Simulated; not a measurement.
Method: DFT PBE, scalar-relativistic, plane waves, PAW. Cutoff 420 eV, Γ-centred meshes of about 0.25 Å⁻¹ or finer for metals and 0.3 Å⁻¹ for insulators (2π included), Gaussian smearing. No spin polarisation.

These relaxed cells of Sn3TeS2 all derive from the rock-salt structure, more or less distorted, and differ in how Te and S are arranged on its sites.

Cell 1.

```
Sn Te S
1.0
     3.78521   -2.13461    0.00000
     3.78521    2.13461    0.00000
    -0.12718    0.00000   10.37995
Sn Te S
3 1 2
Direct
  0.97849 0.97849 0.50175
  0.65022 0.65022 0.81204
  0.31869 0.31869 0.19167
  0.00951 0.00951 0.99900
  0.68552 0.68552 0.34158
  0.35268 0.35268 0.65396
```

Cell 2.

```
Sn Te S
1.0
    -2.12717    3.05324    6.38743
     2.12717   -3.05324    6.38743
     2.12717    3.05324   -6.38743
Sn Te S
3 1 2
Direct
  0.50000 0.00000 0.50000
  0.81671 0.31672 0.50000
  0.18329 0.68329 0.50000
  0.00000 0.00000 0.00000
  0.33789 0.33789 0.00000
  0.66211 0.66211 0.00000
```

Cell 3.

```
Sn Te S
1.0
    -2.15251    2.15251    9.03659
     2.15251   -2.15251    9.03659
     2.15251    2.15251   -9.03659
Sn Te S
3 1 2
Direct
  0.17558 0.17558 0.00000
  0.82442 0.82442 0.00000
  0.50000 0.50000 0.00000
  0.00000 0.00000 0.00000
  0.33264 0.33264 0.00000
  0.66736 0.66736 0.00000
```

Question: Rank the orderings by energy per atom.

Answer: Cell 1 (Cm) is lowest; cell 2 (Immm) lies 29 meV/atom higher and cell 3 (I4/mmm) lies 46 meV/atom higher. Cell 1, 28.0 Å³/atom, gap 0.12 eV on its mesh: around Sn on its first site lie 3 S at 2.76–2.83 Å and 3 S at 3.14–3.23 Å; around Sn on its second site lie 1 S at 2.77 Å, 2 Te at 3.08 Å, 2 S at 3.11 Å and 1 Te at 3.32 Å; Te is surrounded by 3 Sn at 3.06–3.08 Å and 3 Sn at 3.27–3.32 Å; S on its first site has 3 Sn at 2.76–2.83 Å and 3 Sn at 3.14–3.17 Å; 2 more sites not described. Cell 2, 27.7 Å³/atom, gap 0.05 eV on its mesh: Sn on a site of symmetry mmm has 4 S at 2.97 Å and 2 Te at 3.05 Å; Sn on a site of symmetry mm2 is surrounded by 4 S at 2.90–3.07 Å and 2 Te at 3.16 Å; Te is surrounded by 6 Sn at 3.05–3.16 Å; S is surrounded by 6 Sn at 2.90–3.07 Å. Cell 3, 27.9 Å³/atom, gap 0.02 eV on its mesh: Sn on a site of symmetry 4mm has 1 S at 2.84 Å, 4 S at 3.05 Å and 1 Te at 3.17 Å; around Sn on a site of symmetry 4/mmm lie 2 S at 3.02 Å and 4 Te at 3.04 Å; around Te lie 6 Sn at 3.04–3.17 Å; S has 1 Sn at 2.84 Å and 5 Sn at 3.02–3.05 Å.

These runs have no spin–orbit coupling, which can matter for Te. Kohn–Sham gaps at this level usually fall short of measured ones. The missing spin–orbit coupling can work the other way here. Small gaps are read on the mesh alone, and bands can cross between its points. Cells relaxed within their symmetry can be saddle points. Other orderings may lie lower. Some structure types and database cells were kept out of the candidates from the start, so a known form may be missing.

Time and hardware: 3 of the runs behind this (PBE cell relaxation; inputs of 6 atoms) needed 2.4 to 7.2 min of wall time each, on 1 to 4 threads of Arm Neoverse V2. Launch command of the longest: `dft run input.yaml --threads 1 --pin off --max-ram 2560MiB --backend cpu --events-out ev --progress --plain --runs-dir out`. The hosts were shared, so the times are rough. The program was a development build.
